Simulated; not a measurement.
Theory: DFT PBE, scalar-relativistic, plane waves, PAW. Cutoff 420 eV, Γ-centred meshes of about 0.25 Å⁻¹ or finer for metals and 0.3 Å⁻¹ for insulators (2π included), Gaussian smearing. No spin polarisation.

Temperature and zero-point effects are left out.

Two forms of Ti2C5 were relaxed alike.

1.

```xyz
7
Lattice="2.6978 0.0000 0.0000 -1.3489 2.3364 0.0000 0.0000 0.0000 10.6310" Properties=species:S:1:pos:R:3 pbc="T T T"
Ti    0.0000    1.5576    1.3013
Ti    1.3489    0.7788    9.3297
C     0.0000    0.0000    3.2282
C     1.3489    0.7788    3.1894
C     0.0000    0.0000    7.4028
C     0.0000    1.5576    7.4416
C     0.0000    0.0000    0.0000
```

2.

```xyz
7
Lattice="3.2590 0.0000 0.0000 -1.6295 2.8224 0.0000 0.0000 0.0000 9.8332" Properties=species:S:1:pos:R:3 pbc="T T T"
Ti    1.6295    0.9408    8.4180
Ti    1.6295    0.9408    1.4152
C     0.0000    0.0000    2.3067
C     0.0000    0.0000    7.5265
C     0.0000    0.0000    4.9166
C     0.0000    0.0000    3.6349
C     0.0000    0.0000    6.1983
```

**Question.** Which would you expect to be lower, and how large is the difference?

**Answer.** Cell 1 is lower, by 0.36 eV/atom. Cell 1 has space group P-3m1 (No. 164), 9.6 Å³/atom and no gap on its mesh; cell 2 has space group P-6m2 (No. 187), 12.9 Å³/atom and no gap. Counting C atoms around Ti (those within 1.25 times the shortest such distance or 1.15 times the sum of covalent radii, 1.27 where that leaves under three; a plus sign parts nearer from farther groups), cell 1 has Ti 3+6 and cell 2 has Ti 3. Cell 1 holds C–C nets (shortest 1.56 Å); cell 2 holds C–C units of three or more atoms (shortest 1.28 Å). Even the lower one lies +0.17 eV/atom against the reference forms of the elements (uncorrected), so neither is stable at this level. In cell 1, Ti has 3 C at 2.03 Å, 6 C at 2.45–2.48 Å and 6 Ti at 2.70 Å; around C on a site of symmetry 3m lie 3 C at 1.56 Å and 3 Ti at 2.48 Å; C on a second site of symmetry 3m is surrounded by 3 C at 1.56 Å and 3 Ti at 2.45 Å; 1 more site not described. In cell 2, around Ti lie 3 C at 2.08 Å and 1 Ti at 2.83 Å; C on a site of symmetry 3m is surrounded by 1 C at 1.33 Å and 3 Ti at 2.08 Å; around C on a site of symmetry -6m2 lie 2 C at 1.28 Å; 1 more site not described. Both come from trial cells of a structure search.

A magnetic state wasn't ruled out in cells without spin, among them P-6m2. Trial moments fell under 0.15 μB along the way in P-3m1; another start might hold them. With atoms moved at random, cell 1 came back. Cell 2 had no clear such test and can be a saddle point.

Wall times, where recorded: PBE single point (2 runs, 7 atoms), 12 to 17 s each on one thread; PBE cell relaxation (2 runs, 7 atoms), 85 to 87 s each on one thread; PBE phonon run, 7.9 min on 3 threads. They ran on Intel Xeon Platinum 8259CL (Skylake/Cascade Lake). Launch command of the longest: `dft run input.yaml --threads 3 --pin off --max-ram 7680MiB --backend cpu --events-out ev --progress --plain --runs-dir out`. The times give a sense of scale, and aren't a controlled comparison. The hosts were shared, and the program was a development build.
